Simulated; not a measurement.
**Relaxing an invented Zn₂CdSeS₂ structure**

Level of theory: DFT PBE, scalar-relativistic, plane waves, PAW. Cutoff 420 eV, Gaussian smearing, Γ-centred meshes. Cell and atoms relax first on a coarse mesh, the cell is then made exact in the group found at 0.06 to 0.08 Å, and last on a converged mesh; the steps can't lower the symmetry of their start. No spin polarisation.

This trial cell of Zn₂CdSeS₂ was written down by chemical analogy (Imm2, No. 44). Its size is a guess.

```cif
data_structure
_symmetry_space_group_name_H-M 'P 1'
_symmetry_Int_Tables_number 1
_cell_length_a 8.6408
_cell_length_b 8.6408
_cell_length_c 8.6408
_cell_angle_alpha 154.160
_cell_angle_beta 154.160
_cell_angle_gamma 36.867
_cell_volume 122.39
loop_
_atom_site_label
_atom_site_type_symbol
_atom_site_fract_x
_atom_site_fract_y
_atom_site_fract_z
_atom_site_occupancy
Zn1 Zn 0.66670 0.66670 0.00000 1
Zn2 Zn 0.33330 0.33330 0.00000 1
Cd1 Cd 0.00000 0.00000 0.00000 1
Se1 Se 0.58330 0.08330 0.50000 1
S1 S 0.25000 0.75000 0.50000 1
S2 S 0.91670 0.41670 0.50000 1
```

The zero of energy is the elements' standard structures at the same level; no fitted shifts are applied.

Task: What does it relax into?

Result: The symmetry stays Imm2 (No. 44). The volume per atom grows by 13.2 %, from 20.4 to 23.1 Å³. The shortest distance goes from 2.37 Å (Cd–S, Cd–Se and Zn–S) to 2.38 Å (Zn–S). The end is written in a standard setting, so origin, axes and order of atoms can differ from the start's. Conventional cell: a = 3.993 Å, b = 4.023 Å, c = 17.247 Å. Around Zn on its first site lie 2 S at 2.39 Å and 2 Se at 2.47 Å; Zn on its second site is surrounded by 4 S at 2.38–2.39 Å; Cd has 2 S at 2.55 Å and 2 Se at 2.64 Å; Se is surrounded by 2 Zn at 2.47 Å and 2 Cd at 2.64 Å; around S on its first site lie 4 Zn at 2.39 Å; 1 more site not described.

```xyz
6
Lattice="-1.9964 2.0113 8.6236 1.9964 -2.0113 8.6236 1.9964 2.0113 -8.6236" Properties=species:S:1:pos:R:3 pbc="T T T"
Zn    0.0000    0.0000    5.5640
Zn    0.0000    0.0000   11.5897
Cd    0.0000    0.0000    0.1022
Se    0.0000    2.0113    6.9963
S     1.9964    0.0000    4.2575
S     0.0000    2.0113    1.6727
```

Task: How does it come out in energy, and is it a metal?

Result: The energy over the elements is −0.721 eV/atom and the gap on the 10×10×10 mesh of the 6-atom cell is 1.14 eV.

The last run used Gaussian smearing of 0.02 eV. Kohn–Sham gaps at this level usually fall short of measured ones. The reference forms of S and Se are held partly by dispersion forces, which this level lacks. A structure relaxed within its symmetry needn't be a true minimum. Another cell of the same search, in Cmc2_1, lies 13 meV/atom lower, so this cell isn't the stable form at this level.

Timing: 3 of the runs behind this (PBE cell relaxation; inputs of 6 to 12 atoms) took 72 s to 16 min of wall time each, on one thread of Intel Xeon at 2.5 GHz (Skylake/Cascade Lake). Launch command: `dft run input.yaml --threads 1 --pin off --max-ram 2560MiB --backend cpu --events-out ev --progress --plain --runs-dir out`. The hosts were shared, so the times are rough. The program was a development build.
